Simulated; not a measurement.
Computed with an electronic-structure code, DFT PBE, scalar-relativistic, plane waves, PAW. Cutoff 420 eV, Γ-centred meshes of about 0.25 Å⁻¹ or finer for metals and 0.3 Å⁻¹ for insulators (2π included), Gaussian smearing. No spin polarisation.

Relaxed structures of Na3GeBH2, with energies over the first row. Coordination counts B, Ge or Na atoms around H (for each partner element, those within 1.25 times its shortest distance or 1.15 times the sum of covalent radii, where it is the nearest in units of that sum or under 1.3; a plus sign parts groups by distance over the sum of covalent radii; a slash parts the counts of unlike sites).

```csv
#,form,sites,V (Å³/atom),coordination,ΔE (meV/atom)
1,P-62m,Na 3f; Ge 1b; B 1a; H 2c,22.5,H 3,0
2,P-3m1,Na 3f; Ge 1b; B 1a; H 2d,19.8,H 3,19
```

A further structure, relaxed alike:

```
CELL_PARAMETERS angstrom
4.09425 -3.64976 0.00000
4.09425 3.64976 0.00000
-3.15683 0.00000 4.03822
ATOMIC_POSITIONS crystal
Na 0.04503 0.48436 0.11387
Na 0.48436 0.04503 0.11387
Na 0.69911 0.69911 0.55256
Ge 0.41633 0.41633 0.77489
B 0.11090 0.11090 0.40541
H 0.02821 0.02821 0.10391
H 0.97302 0.97302 0.43748
```

Q: Place it among the others.

A: It is the lowest, 261 meV/atom below row 1, with space group Cm (No. 8) and 17.2 Å³/atom. Counting B, Ge or Na atoms around H, this cell has H 1+3/1+3+2 and row 1 has H 3. Na on a site of symmetry 1 is surrounded by 2 H at 2.49–2.52 Å, 2 B at 2.95–3.04 Å, 1 H at 3.00 Å, 3 Ge at 3.04–3.23 Å, 1 H at 3.18 Å and 2 Na at 3.21–3.23 Å; Ge has 1 B at 2.00 Å, 2 H at 2.90–2.91 Å and 8 Na at 3.04–3.23 Å; B is surrounded by 2 H at 1.24–1.25 Å and 1 Ge at 2.00 Å; around H on its first site lie 1 B at 1.25 Å, 1 H at 2.02 Å, 3 Na at 2.42–2.49 Å, 1 Ge at 2.91 Å and 2 Na at 3.00 Å; 2 more sites not described.

With hydrogen, zero-point motion can shift such differences by 10 meV/atom or more. The further cell has imaginary phonons (to 54i cm⁻¹ on its k mesh, which matters in a metal), so it may be a saddle point. A kick in its own cell came back all the same. Other cells relaxed within their symmetry can be saddle points. Some types were kept out of the candidates beforehand, so the set may lack a known form.

Wall time of the runs, where recorded: PBE cell relaxation (3 runs, 7 atoms), 66 s to 4.1 min each on one thread; PBE phonon run, 32 min on 3 threads. They ran on Intel Xeon at 2.7 GHz. Launch command of the longest: `dft run input.yaml --threads 3 --pin off --max-ram 7680MiB --backend cpu --events-out ev --progress --plain --runs-dir out`. This isn't a like-for-like benchmark. The hosts were shared, so the times are rough. The program was a development build.
